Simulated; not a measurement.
Computed with an electronic-structure code, DFT PBE, scalar-relativistic, plane waves, PAW. All cells share a 420 eV cutoff and Γ-centred k meshes spaced about 0.3 Å⁻¹ or finer (0.25 for metals, 2π included). No spin polarisation.

A search over trial structures of Mg₃O₂ gave this relaxed cell.

```
Mg O
1.0
     1.52888    0.88270    7.46305
    -1.52888    0.88270    7.46305
     0.00000   -1.76540    7.46305
Mg O
3 2
Direct
  0.22312 0.22312 0.22312
  0.77688 0.77688 0.77688
  0.00000 0.00000 0.00000
  0.61235 0.61235 0.61235
  0.38765 0.38765 0.38765
```

Q: Is it a true minimum?

A: As far as tested, yes. The phonons at Γ show no imaginary mode. (Phonon run: 12×12×12 k mesh, Gaussian smearing of 0.10 eV.) After random moves of the atoms it relaxes back. Other q points weren't tested. The optical modes at Γ run from 150 to 553 cm⁻¹. The cell is of the anti-tetradymite type. Around Mg on a site of symmetry 3m lie 3 O at 2.16 Å; Mg on a site of symmetry -3m is surrounded by 6 O at 2.14 Å; O is surrounded by 6 Mg at 2.14–2.16 Å.

Phonons of metals hang on the k mesh and the smearing.

Wall time of the runs, where recorded: PBE cell relaxation (5 atoms), 2.4 min on one thread; PBE phonon run, 12 min on 3 threads. They ran on AMD EPYC (Zen 3). The times give a sense of scale, and aren't a controlled comparison. The hosts were shared, and the program was a development build.
